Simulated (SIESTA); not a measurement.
CuO:

```
CELL_PARAMETERS angstrom
3.17953 0.00000 0.00000
-1.58977 2.75356 0.00000
0.00000 0.00000 4.43149
ATOMIC_POSITIONS crystal
Cu 0.00000 0.00000 0.00000
Cu 0.00000 0.00000 0.50000
O 0.33333 0.66667 0.25000
O 0.66667 0.33333 0.75000
```

Measurements of this composition are mostly on another form, of space group No. 15.

```yaml
Program: SIESTA 5.4.2
Task: single point
Functional: PBE
Potentials_or_basis: PseudoDojo 0.4 standard (PBE files)
Basis: DZP (energy shift 0.003 Ry; two zetas on semicore shells)
Grid_cutoff: 800 Ry
Energy_shift: 0.003 Ry
k_mesh: 10 × 10 × 6
Occupations: fermi-dirac, width 0.05 eV
Spin: no spin polarisation
```

On this cell: pressure 8.1 GPa; largest force under 0.003 eV/Å; band gap on the k mesh none (metal or under the smearing width).

The same run follows on a disturbed copy (atoms moved at random, drawn with an rms of 0.05 Å):

```
Cu O
1.0
     3.17953    0.00000    0.00000
    -1.58977    2.75356    0.00000
     0.00000    0.00000    4.43149
Cu O
2 2
Direct
  0.01436 0.01355 0.00438
  0.97942 0.99493 0.49380
  0.33283 0.66080 0.25024
  0.65334 0.31795 0.74586
```

What changes?

The energy (extrapolated to zero smearing) moves by +8.7 meV/atom; pressure 8.7 GPa; largest force 1.170 eV/Å; band gap on the k mesh none (metal or under the smearing width).

Forces on the atoms (eV/Å):
```
Cu   0.114 -0.149 -1.155
Cu   0.019 -0.225  1.144
O   -0.108  0.164 -0.060
O   -0.024  0.208  0.069
```

Stress tensor (GPa, compression positive):
```
-8.54 -0.18 -0.43
-0.18 -7.73  0.00
-0.43  0.00 42.26
```

Caveats: short orbitals over semicore shells can move pressures by several GPa; the basis of atomic orbitals isn't converged, which shifts pressures, moduli and gaps; the run has no spin polarisation; semilocal functionals often make such compounds metallic where correlation or magnetic order opens a gap, which also shifts bond lengths.

Time and hardware: of two timed runs behind this (PBE single point; inputs of 4 atoms), the shorter took 49 s of wall time and the longer 53 s, on one thread of Intel Xeon 6975P-C (Granite Rapids). Launch command of the longer: `siesta < CuO.fdf > CuO.out 2>&1`. The hosts were shared with other jobs, which can slow a run.
